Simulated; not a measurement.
**Quasi-harmonic thermodynamics of TePb (Fm-3m)**

How much does TePb expand with temperature?

Program: an electronic-structure code. Level of theory: DFT PBE+D3(BJ), scalar-relativistic, plane waves, PAW. Results are calculated unless marked as measured.

### 1. The structure

The structure is cubic, space group Fm-3m (No. 225). The conventional cell has a = 6.462 Å, b = 6.462 Å, c = 6.462 Å, α = 90.00°, β = 90.00°, γ = 90.00°. Nearest to Te lie 6 Pb at 3.23 Å. Nearest to Pb lie 6 Te at 3.23 Å. Farther neighbours and most contacts between anions are not listed.

### 2. A first coarse run

Before spending time, one coarse run tells the gap and the pressure of the starting cell.

input.yaml reads:

```yaml
crystal:
  lattice:
    - [0.0, 3.231, 3.231]
    - [3.231, 0.0, 3.231]
    - [3.231, 3.231, 0.0]
  atoms:
    - { symbol: Te, position: [0.5, 0.5, 0.5] }
    - { symbol: Pb, position: [0.0, 0.0, 0.0] }
kpoints:
  mp_grid: { grid: [6, 6, 6] }
hamiltonian:
  xc: pbe
  dispersion: d3bj
scf:
  occupations: { method: gaussian, width: 0.1 }
output:
  forces: true
  stress: true
  eigenvalues: true
```

Command:

```console
dft run input.yaml --threads 4 --pin off --max-ram 8192MiB --backend cpu --events-out ev --progress --plain --runs-dir out
```

Numbers of over 12 decimals in the logs are rounded to 6 here.

The program printed:

```text
Engine: dft, aarch64-unknown-linux-gnu
Pseudopotentials: kind: paw
Pseudopotential: Te, paw, valence charge 16, recommended cutoff 420 eV (normal), Te.paw
Pseudopotential: Pb, paw, valence charge 14, recommended cutoff 420 eV (normal), Pb.paw
Functional definition: PBE
  parameter kappa = 0.804
  parameter beta = 0.066725
  exchange = pbe_x(kappa = kappa, mu = beta*pi^2/3)
  correlation = pbe_c(beta = beta)
Crystal: 2 atoms, lattice volume = 67.459 Å³
Basis set: ecut = 420 eV, 1363 PW (Γ), exchange–correlation on 64×64×64 points (8 copies of the dense FFT grid, shifted against one another)
Bands: 19, of which v1, the nominal top of the filled ones, is band 15 counted from 1 (14 counted from 0)
Symmetry: 48 space group operations
Space group: Fm-3m (ITA 225), of the structure as read, at distance tolerance 4.1e-5 Å
k-points: 16 of 216
Non-local potential: Te, projectors of the file, l = 0: 2, l = 1: 2, l = 2: 2, l = 3: 2
Non-local potential: Pb, projectors of the file, l = 0: 2, l = 1: 2, l = 2: 2, l = 3: 2
PAW form: soft (Blöchl's): semilocal exchange-correlation on the pseudo side does not see the compensation charge
PAW one-centre angular grid: Te, 590 points (default); XC on 64 Gauss nodes
PAW one-centre angular grid: Pb, 590 points (default); XC on 64 Gauss nodes
Initial density: superposition of atomic densities (neutral atoms: chi_scale 0, normalization atom), corrected by the library's trained network
Initial wavefunctions: pseudopotential atomic-orbital guess
Functional: x = pbe(κ = 0.804, μ = 0.219515), c = pbe(β = 0.066725)
SCF iter   1: F=—  HF=-18887.971746 eV  |F-HF|=—  |Δ(HF+E_count)|=         —  Δρ=4.96e-4  dr2=1.52e-4  ethr=1.77e-3  ⟨swp⟩=6.4  Hψ=1555  notcnv=0
preconditioner: auto → none  [insulator: Δε(μ)=0.728 eV  Ē_g=14.736 eV  σ=0.100 eV  W_gap=1.00  n_scr=14 (ndim 8)  ℏωp=20.2 eV  f_vac=0.014  D(μ)=0.00/eV (n_scr^D=0)  ε∞_Penn≈2.9]
SCF iter   2: F=—  HF=-18887.970055 eV  |F-HF|=—  |Δ(HF+E_count)|=   1.69e-3  Δρ=3.68e-4  dr2=7.71e-5  ethr=5.08e-7  ⟨swp⟩=3.2  Hψ=818  notcnv=0
SCF iter   3: F=—  HF=-18887.970060 eV  |F-HF|=—  |Δ(HF+E_count)|=   5.21e-6  Δρ=1.79e-4  dr2=1.41e-5  ethr=2.57e-7  ⟨swp⟩=2.0  Hψ=425  notcnv=0
SCF iter   4: F=—  HF=-18887.970085 eV  |F-HF|=—  |Δ(HF+E_count)|=   2.56e-5  Δρ=6.14e-5  dr2=2.83e-6  ethr=4.71e-8  ⟨swp⟩=2.0  Hψ=544  notcnv=0
SCF iter   5: F=—  HF=-18887.970084 eV  |F-HF|=—  |Δ(HF+E_count)|=   1.43e-6  Δρ=2.92e-5  dr2=7.16e-7  ethr=9.44e-9  ⟨swp⟩=2.0  Hψ=539  notcnv=0
SCF iter   6: F=-18887.970084 eV  HF=-18887.970084 eV  |F-HF|=1.02e-7  |Δ(HF+E_count)|=   2.16e-7  Δρ=1.06e-5  dr2=8.53e-8  ethr=3.33e-10  ⟨swp⟩=4.5  Hψ=1622  notcnv=0
SCF 1 converged in 6 iterations: F = -18887.970084 eV  dr2 = 8.53e-8
  greatest PAW one-centre occupation: 0.998 electrons in one spin orbital (limit 2), on the Te atom at site 0 (counted from 0), in its partial waves of l = 2
SCF converged after 6 iterations
Free energy (F): -18887.970084 eV
Harris-Foulkes:  -18887.970084 eV  (|F-HF|=1.02e-7)
Internal energy: -18887.970084 eV  (E = F + TS)
E sigma→0 (E₀):  -18887.970084 eV
Fermi energy:    9.070649 eV
--- Per-component energies (eV) ---
  E_band       = -316.500584
  E_kinetic    = 468.379755
  E_local      = -2385.423888  (includes V_loc(G=0)·N_el)
  E_nonlocal   = 39.818632
  E_hartree    = 1255.099622
  E_xc         = -345.575531
  E_vxc        = -237.128235  (∫ρ·V_xc dr)
  E_paw        = -15066.544447  (= ΣΔE_a)
  E_vpaw       = -712.327871  (= ΣTr[D̂ρ^β])
  E_aug_tail   = -0.000145  (compensation charges beyond the density's cutoff)
  E_ewald      = -2852.919164
  E_disp       = -0.804917  (pairwise vdW)
  E_smearing   = -0.000000  (= −TS)
  E_closure    = 0.000000  (closes the sum)
  Σ components = -18887.970084   (vs F -18887.970084, Δ=0.00e0)
--- Forces (eV/Å), atoms counted from 1 ---
  atom   1  Te     0.00000000    -0.00000000    -0.00000000
  atom   2  Pb    -0.00000000     0.00000000    -0.00000000
  max |Σ_I F_I| component: 3.83e-29 eV/Å
--- Stress (GPa, compression-positive) ---
        0.160314       0.000000       0.000000
        0.000000       0.160314      -0.000000
       -0.000000       0.000000       0.160314
  P = ⅓ Tr σ = 0.1603 GPa (1.603 kbar)
--- Band table (eV; the first three rows and the last of 16) ---
  k-point 0: bands = [... 11 lower, 3.1122, 7.3511, 7.3511, 7.3511, 12.7788, 12.7788, 12.7788, 14.5195]
  k-point 1: bands = [... 11 lower, 2.3820, 7.4227, 7.4227, 7.7438, 11.6013, 11.8433, 11.8433, 14.3704]
  k-point 2: bands = [... 11 lower, 0.9847, 7.6361, 7.6361, 8.3238, 10.1635, 10.5540, 10.5540, 15.3162]
  k-point 15: bands = [... 11 lower, 0.8885, 4.5360, 5.3554, 7.4439, 11.5005, 13.0305, 14.6907, 14.7421]
```

The job ended after 0.46 s (4 threads of Arm Neoverse V2, shared host; peak memory 0.33 GiB; 1.4 s of CPU time).

The column dr2 measures how far the density is from self-consistency, as an energy; F and HF (Harris–Foulkes) agree once it is small.

This step gave:

| Item | Value |
| --- | --- |
| pressure | 0.1603 GPa |
| volume per atom | 33.73 Å³ |
| gap on the k-mesh | 0.7302 eV |

The start is under 0.16 GPa at this level and looks like an insulator or semiconductor on this mesh.

### 3. Finding the static equilibrium

The vibrations must be taken about the equilibrium of this functional, not about the starting cell, so the structure is relaxed.

input.yaml, the sections that differ from step 2:

```yaml
kpoints:
  mp_grid: { grid: [8, 8, 8] }
scf:
  occupations: { method: gaussian, width: 0.02 }
relax:
  adjacent_minimum: "off"
  f_tol: 0.005
  max_steps: 80
  cell: { stress_tol: 0.05 }
# crystal, hamiltonian, output: as in step 2
```

The program printed:

```text
[...]
Crystal: 2 atoms, lattice volume = 67.459 Å³
Basis set: ecut = 420 eV, 1363 PW (Γ), exchange–correlation on 64×64×64 points (8 copies of the dense FFT grid, shifted against one another)
Bands: 19, of which v1, the nominal top of the filled ones, is band 15 counted from 1 (14 counted from 0)
Symmetry: 48 space group operations
[...]
k-points: 29 of 512
[...]
SCF iter   1: F=—  HF=-18887.971054 eV  |F-HF|=—  |Δ(HF+E_count)|=         —  Δρ=5.09e-4  dr2=1.65e-4  ethr=1.77e-3  ⟨swp⟩=6.8  Hψ=2922  notcnv=0
[...]
SCF iter   6: F=-18887.969212 eV  HF=-18887.969212 eV  |F-HF|=9.77e-8  |Δ(HF+E_count)|=   2.50e-7  Δρ=1.03e-5  dr2=8.05e-8  ethr=3.33e-10  ⟨swp⟩=4.6  Hψ=2871  notcnv=0
SCF 1 converged in 6 iterations: F = -18887.969212 eV  dr2 = 8.05e-8
[...]
relax step   1: F+E_penalty+E_count = -18887.96921185 eV  Δ(F+E_penalty+E_count) = +0.000e0 eV  max|allowed force component| = 1.847e-29 eV/Å  Δτ_max = 0.0000 Å  P = +0.153 GPa  Ω = 67.459 Å³  (6 SCF iters, dr2 threshold 1.00e-7 eV, accepted)
Crystal: 2 atoms, lattice volume = 67.769 Å³
[...]
iter 1 solved again at ethr=9.79e-8 eV; its pass at ethr=3.10e-3 eV (dr2=2.94e-5 eV) is discarded
[...]
SCF iter   4: F=-18887.969273 eV  HF=-18887.969273 eV  |F-HF|=9.60e-10  |Δ(HF+E_count)|=   5.78e-8  Δρ=2.65e-6  dr2=3.60e-9  ethr=1.96e-10  ⟨swp⟩=3.8  Hψ=2319  notcnv=0
SCF 2 converged in 4 iterations: F = -18887.969273 eV  dr2 = 3.60e-9
relax step   2: F+E_penalty+E_count = -18887.96927348 eV  Δ(F+E_penalty+E_count) = -6.164e-5 eV  max|allowed force component| = 9.302e-30 eV/Å  Δτ_max = 0.0000 Å  P = -0.044 GPa  Ω = 67.769 Å³  energy of the carried Pulay correction = -4.316e-5 eV  (4 SCF iters, dr2 threshold 5.87e-8 eV, accepted)
[...]
SCF iter   5: F=-18887.969316 eV  HF=-18887.969316 eV  |F-HF|=3.64e-11  |Δ(HF+E_count)|=  1.46e-11  Δρ=1.59e-7  dr2=8.56e-12  ethr=1.00e-12  ⟨swp⟩=5.5  Hψ=3135  notcnv=0
SCF 3 converged in 5 iterations: F = -18887.969316 eV  dr2 = 8.56e-12
relax step   3: F+E_penalty+E_count = -18887.96931593 eV  Δ(F+E_penalty+E_count) = -4.245e-5 eV  max|allowed force component| = 1.288e-29 eV/Å  Δτ_max = 0.0000 Å  P = -0.044 GPa  Ω = 67.769 Å³  stress off target by 4.39e-2 GPa  SCF on the basis re-selected at this cell (its energy is not comparable with the rows above)  (5 SCF iters)
basis re-selected at this cell: Δ(F+E_penalty+E_count) = -4.245e-5 eV, ΔP = +0.000 GPa vs the last step (what re-selecting the basis moved, of the pressure what is left beyond the Pulay correction that the steps carried, after the strain that the cell walked since its last selection, with what the two solves' SCF thresholds leave and, on support functions, any second-order correction that the steps lacked; it is no m [...]
SCF converged after 5 iterations
Free energy (F): -18887.969316 eV
[...]
Internal energy: -18887.969316 eV  (E = F + TS)
E sigma→0 (E₀):  -18887.969316 eV
Fermi energy:    9.001928 eV
[...]
--- Stress (GPa, compression-positive) ---
       -0.043941      -0.000000      -0.000000
       -0.000000      -0.043941       0.000000
       -0.000000      -0.000000      -0.043941
  P = ⅓ Tr σ = -0.0439 GPa (-0.439 kbar)
--- Band table (eV; the first three rows and the last of 29) ---
  k-point 0: bands = [... 11 lower, 3.0284, 7.2958, 7.2958, 7.2958, 12.7012, 12.7012, 12.7012, 14.4574]
  k-point 1: bands = [... 11 lower, 2.5979, 7.3354, 7.3354, 7.5356, 11.9302, 12.1097, 12.1097, 14.2926]
  k-point 2: bands = [... 11 lower, 1.6305, 7.4582, 7.4582, 7.9799, 10.7556, 11.0866, 11.0866, 14.6022]
  k-point 28: bands = [... 11 lower, 0.6744, 4.8738, 4.8738, 8.2757, 10.3063, 13.8532, 13.8532, 15.4701]
--- Relaxed structure (2 steps of the walk, 2 accepted, 1 SCFs on fresh bases) ---
  F+E_penalty+E_count = -18887.96931593 eV   max|allowed force component| = 1.288e-29 eV/Å   (the final SCF, on the basis selected at the relaxed cell)
  cell:  # Å, volume = 67.7686 Å³
    - [0, 3.235933, 3.235933]
    - [3.235933, 0, 3.235933]
    - [3.235933, 3.235933, 0]
  atoms:
    - { symbol: Te, position: [0.5, 0.5, 0.5] }
    - { symbol: Pb, position: [0, 0, 0] }
```

The job ended after 1.9 s (4 threads; peak memory 0.39 GiB; 6.6 s of CPU time).

Relaxation path:

| step | energy less that of the first step (eV) | largest force component (eV/Å) | pressure (GPa) | volume (Å³) |
| --- | --- | --- | --- | --- |
| 1 | 0.0000 | 0.0000 | 0.15 | 67.46 |
| 2 | -0.0001 | 0.0000 | -0.04 | 67.77 |
| 3* | -0.0001 | 0.0000 | -0.04 | 67.77 |

Relaxation steps marked * repeat the geometry before them on a plane-wave basis chosen anew for their cell, so energy and pressure can jump there.

The run keeps the 48 symmetry operations that it works with, so distortions that break them were not tested.

| conventional cell, symmetrised | before | after | change |
| --- | --- | --- | --- |
| a (Å) | 6.462 | 6.472 | +0.2 % |
| b (Å) | 6.462 | 6.472 | +0.2 % |
| c (Å) | 6.462 | 6.472 | +0.2 % |
| volume (Å³/atom) | 33.73 | 33.88 | +0.5 % |

The relaxed structure:

```
Te Pb
1.0
     0.00000    3.23593    3.23593
     3.23593    0.00000    3.23593
     3.23593    3.23593    0.00000
Te Pb
1 1
Direct
  0.50000 0.50000 0.50000
  0.00000 0.00000 0.00000
```

This step gave:

* pressure: -0.04394 GPa
* gap on the k-mesh: 0.7403 eV
* volume per atom: 33.88 Å³

The cell grew by 0.5 % in volume.

### 4. Relaxing to small residual forces and stress

The relaxation is repeated with tighter thresholds on force and stress, since phonons are sensitive to what is left; a change of mesh or smearing in the input moves the cell too.

input.yaml reads:

```yaml
crystal:
  lattice:
    - [0.0, 3.2359331512, 3.2359331512]
    - [3.2359331512, 0.0, 3.2359331512]
    - [3.2359331512, 3.2359331512, 0.0]
  atoms:
    - { symbol: Te, position: [0.5, 0.5, 0.5] }
    - { symbol: Pb, position: [0.0, 0.0, 0.0] }
kpoints:
  mp_grid: { grid: [8, 8, 8] }
hamiltonian:
  xc: pbe
  dispersion: d3bj
scf:
  occupations: { method: fixed }
output:
  forces: true
  stress: true
  eigenvalues: true
  write_density: true
  write_potential: true
  elf: true
  volumetric_format: npy
relax:
  adjacent_minimum: "off"
  f_tol: 0.001
  max_steps: 60
  cell: { stress_tol: 0.01 }
```

The program printed:

```text
[...]
Crystal: 2 atoms, lattice volume = 67.769 Å³
Basis set: ecut = 420 eV, 1363 PW (Γ), exchange–correlation on 64×64×64 points (8 copies of the dense FFT grid, shifted against one another)
Bands: 19, of which v1, the nominal top of the filled ones, is band 15 counted from 1 (14 counted from 0)
Symmetry: 48 space group operations
[...]
k-points: 29 of 512
[...]
SCF iter   1: F=—  HF=-18887.971203 eV  |F-HF|=—  |Δ(HF+E_count)|=         —  Δρ=4.93e-4  dr2=1.58e-4  ethr=1.77e-3  ⟨swp⟩=5.0  Hψ=2312  notcnv=0  defer=49
[...]
SCF iter   6: F=-18887.969316 eV  HF=-18887.969316 eV  |F-HF|=8.35e-8  |Δ(HF+E_count)|=   2.10e-7  Δρ=9.61e-6  dr2=6.53e-8  ethr=3.33e-10  ⟨swp⟩=11.5  Hψ=5041  notcnv=0
SCF 1 converged in 6 iterations: F = -18887.969316 eV  dr2 = 6.53e-8
[...]
relax step   1: F+E_penalty+E_count = -18887.96931589 eV  Δ(F+E_penalty+E_count) = +0.000e0 eV  max|allowed force component| = 1.689e-29 eV/Å  Δτ_max = 0.0000 Å  P = -0.044 GPa  Ω = 67.769 Å³  (6 SCF iters, dr2 threshold 1.00e-7 eV, accepted)
Crystal: 2 atoms, lattice volume = 67.679 Å³
[...]
SCF iter   4: F=-18887.969337 eV  HF=-18887.969337 eV  |F-HF|=1.60e-10  |Δ(HF+E_count)|=   1.86e-9  Δρ=8.94e-7  dr2=6.57e-10  ethr=1.62e-11  ⟨swp⟩=11.2  Hψ=4216  notcnv=0
SCF 2 converged in 4 iterations: F = -18887.969337 eV  dr2 = 6.57e-10
relax step   2: F+E_penalty+E_count = -18887.96933720 eV  Δ(F+E_penalty+E_count) = -2.131e-5 eV  max|allowed force component| = 4.891e-29 eV/Å  Δτ_max = 0.0000 Å  P = +0.013 GPa  Ω = 67.679 Å³  energy of the carried Pulay correction = +1.249e-5 eV  (4 SCF iters, dr2 threshold 4.87e-9 eV, accepted)
Crystal: 2 atoms, lattice volume = 67.699 Å³
[...]
SCF iter   4: F=-18887.969335 eV  HF=-18887.969335 eV  |F-HF|=0.00e0  |Δ(HF+E_count)|=  1.09e-10  Δρ=1.60e-7  dr2=1.09e-11  ethr=1.33e-12  ⟨swp⟩=9.2  Hψ=3651  notcnv=0
SCF 3 converged in 4 iterations: F = -18887.969335 eV  dr2 = 1.09e-11
relax step   3: F+E_penalty+E_count = -18887.96933520 eV  Δ(F+E_penalty+E_count) = +1.998e-6 eV  max|allowed force component| = 5.621e-30 eV/Å  Δτ_max = 0.0000 Å  P = -0.000 GPa  Ω = 67.699 Å³  energy of the carried Pulay correction = +9.709e-6 eV  (4 SCF iters, dr2 threshold 4.00e-10 eV, accepted)
[...]
SCF iter   1: F=—  HF=-18887.969331 eV  |F-HF|=—  |Δ(HF+E_count)|=         —  Δρ=9.61e-7  dr2=2.83e-10  ethr=1.40e-7  ⟨swp⟩=3.0  Hψ=3847  notcnv=0  defer=50
eigensolver tolerance schedule: the retry pair's looser diagonalisation over-reported the residual by 148135.49 of it (diagonalisation noise at an unbounded share of the residual, at the tolerance the schedule requests for it); recorded, not acted on — ethr = c·dr2/N_el stays at c = 1.0e-1
SCF iter   2: F=—  HF=-18887.969332 eV  |F-HF|=—  |Δ(HF+E_count)|=   8.93e-7  Δρ=7.73e-7  dr2=2.46e-10  ethr=9.45e-13 (applied; sched 1.00e-12)  ⟨swp⟩=4.3  Hψ=1716  notcnv=0  defer=43
[...]
SCF iter   5: F=-18887.969332 eV  HF=-18887.969332 eV  |F-HF|=3.64e-12  |Δ(HF+E_count)|=  3.64e-12  Δρ=3.92e-8  dr2=7.31e-13  ethr=1.00e-12  ⟨swp⟩=7.8  Hψ=3636  notcnv=0
SCF 4 converged in 5 iterations: F = -18887.969332 eV  dr2 = 7.31e-13
relax step   4: F+E_penalty+E_count = -18887.96933193 eV  Δ(F+E_penalty+E_count) = +3.276e-6 eV  max|allowed force component| = 1.311e-29 eV/Å  Δτ_max = 0.0000 Å  P = -0.000 GPa  Ω = 67.699 Å³  stress off target by 1.99e-5 GPa  SCF on the basis re-selected at this cell (its energy is not comparable with the rows above)  (5 SCF iters)
basis re-selected at this cell: Δ(F+E_penalty+E_count) = +3.276e-6 eV, ΔP = +0.000 GPa vs the last step (what re-selecting the basis moved, of the pressure what is left beyond the Pulay correction that the steps carried, after the strain that the cell walked since its last selection, with what the two solves' SCF thresholds leave and, on support functions, any second-order correction that the steps lacked; it is no m [...]
SCF converged after 5 iterations
Free energy (F): -18887.969332 eV
[...]
Internal energy: -18887.969332 eV  (E = F + TS)
E sigma→0 (E₀):  -18887.969332 eV
Fermi energy:    8.648408 eV
[...]
--- Stress (GPa, compression-positive) ---
       -0.000020       0.000000      -0.000000
       -0.000000      -0.000020      -0.000000
        0.000000      -0.000000      -0.000020
  P = ⅓ Tr σ = -0.0000 GPa (-0.000 kbar)
--- Band table (eV; the first three rows and the last of 29) ---
  k-point 0: bands = [... 11 lower, 3.0474, 7.3082, 7.3082, 7.3082, 12.7187, 12.7187, 12.7187, 14.4714]
  k-point 1: bands = [... 11 lower, 2.6153, 7.3479, 7.3479, 7.5492, 11.9469, 12.1262, 12.1262, 14.3063]
  k-point 2: bands = [... 11 lower, 1.6452, 7.4709, 7.4709, 7.9950, 10.7714, 11.1019, 11.1019, 14.6166]
  k-point 28: bands = [... 11 lower, 0.6870, 4.8829, 4.8829, 8.2905, 10.3216, 13.8697, 13.8697, 15.4889]
--- Relaxed structure (3 steps of the walk, 3 accepted, 1 SCFs on fresh bases) ---
[...]
cell:  # Å, volume = 67.6990 Å³
    - [0, 3.234824, 3.234824]
    - [3.234824, 0, 3.234824]
    - [3.234824, 3.234824, 0]
  atoms:
    - { symbol: Te, position: [0.5, 0.5, 0.5] }
    - { symbol: Pb, position: [0, 0, 0] }
```

It took 2.6 s on 4 threads; peak memory 0.38 GiB; 8.9 s of CPU time.

Little changed from the start: no atom moved by 0.005 Å and no cell edge by 0.1 %.

Numbers from this step:

- pressure: -1.99e-5 GPa
- gap on the k-mesh: 0.7381 eV
- volume per atom: 33.85 Å³

ELF in the ac plane of the conventional cell at fractional y = 0.000, with atoms of Te and Pb within 0.2 Å of it. It is the smooth field of the valence electrons, not physical close to the nuclei.

Values, 10 rows by 16 columns, each cell a mean:
```
0.13 0.30 0.38 0.27 0.45 0.60 0.42 0.19 0.15 0.32 0.56 0.57 0.29 0.33 0.36 0.18
0.36 0.33 0.24 0.15 0.26 0.52 0.60 0.57 0.57 0.60 0.59 0.37 0.15 0.20 0.31 0.35
0.45 0.41 0.30 0.15 0.09 0.17 0.29 0.35 0.36 0.32 0.21 0.11 0.10 0.23 0.38 0.44
0.49 0.55 0.61 0.45 0.19 0.24 0.35 0.37 0.36 0.37 0.29 0.18 0.32 0.59 0.59 0.51
0.09 0.25 0.54 0.58 0.31 0.34 0.35 0.10 0.06 0.24 0.39 0.28 0.47 0.60 0.38 0.11
0.15 0.32 0.56 0.57 0.29 0.33 0.36 0.18 0.13 0.30 0.38 0.27 0.45 0.60 0.42 0.19
0.57 0.60 0.59 0.37 0.15 0.20 0.31 0.35 0.36 0.33 0.24 0.15 0.26 0.52 0.60 0.57
0.36 0.32 0.21 0.11 0.10 0.23 0.38 0.44 0.45 0.41 0.30 0.15 0.09 0.17 0.29 0.35
0.36 0.37 0.29 0.18 0.32 0.59 0.59 0.51 0.49 0.55 0.61 0.45 0.19 0.24 0.35 0.37
0.06 0.24 0.39 0.28 0.47 0.60 0.38 0.11 0.09 0.25 0.54 0.58 0.31 0.34 0.35 0.10
```
Columns run along a (6.5 Å), rows up along c (6.5 Å), edges of the conventional cell, whose origin can differ from the input's. Atoms in or near the plane, at fractional coordinates: Te at (0.50, 0.00), Te at (0.00, 0.50), Pb at (0.00, 0.00), Pb at (0.50, 0.50).

Valence density in the ac plane of the conventional cell at fractional y = 0.000, with atoms of Te and Pb within 0.2 Å of it. It is the smooth field of the valence electrons, not physical close to the nuclei.

Ten steps, logarithmic in the rise over the least value, from '_' (0 e/Å³) to '@' (15 e/Å³), each cell a mean:
```
%%##==::....--**@@@@##==::....--**%%
**++--..__..::==****++--......::==**
----..______..::------::..____..::--
....__________....::....________....
....____________......__________....
::::..________..::::::..______....::
==--::..____..--==++==::..__..::--==
%%**--::....--++####**==::....--++##
@@%%==::....--**%%%%##++::..::--**@@
@@##==::....--**%%%%##==::....--**@@
**++--......::==****++--..__..::==**
----::..____..::------..______..::--
::....________........__________....
....__________........____________..
::::..______....::::::..________..::
++==::..__..::--====--::..____..--==
##**==::....--++##%%**--::....--++##
%%##++::..::--**@@@@%%==::....--**%%
```
Columns run along a (6.5 Å), rows up along c (6.5 Å), edges of the conventional cell, whose origin can differ from the input's. Atoms in or near the plane, at fractional coordinates: Te at (0.50, 0.00), Te at (0.00, 0.50), Pb at (0.00, 0.00), Pb at (0.50, 0.50).

Electrostatic potential energy in the ac plane of the conventional cell at fractional y = 0.000, with atoms of Te and Pb within 0.2 Å of it. With pseudopotentials it is smooth inside the atoms' cores, unlike the true potential.

Ten even steps from '0' (-32 eV) to '9' (37 eV), each cell a mean:
```
101455359973555301
003565435533565410
235566543345666543
555666655556666655
556666665556666665
455666554455666655
334565531124566533
853555300002555437
983455201201455359
973555301101455359
533565410003565435
345666543235566543
556666655555666655
556666665556666665
455666655455666554
124566533334565531
002555437853555300
201455359983455201
```
Columns run along a (6.5 Å; values clipped at the 3rd and 97th percentile), rows up along c (6.5 Å), edges of the conventional cell, whose origin can differ from the input's. Atoms in or near the plane, at fractional coordinates: Te at (0.50, 0.00), Te at (0.00, 0.50), Pb at (0.00, 0.00), Pb at (0.50, 0.50).

The residual pressure is -2.0e-5 GPa, small enough for phonons.

[end of part 1 of 2]

[Logs are printed without paths, hosts, clocks, repeated set-up lines and the standing remarks that a program may print on its own settings, such as how far it seeks lower states.]

[Hosts, paths, dates, database ids (printed as entryN), source tags and the programs' standing remarks are cut or masked in the printed files.]

[A step with changed settings may run another functional than the one named; its input shows which.]
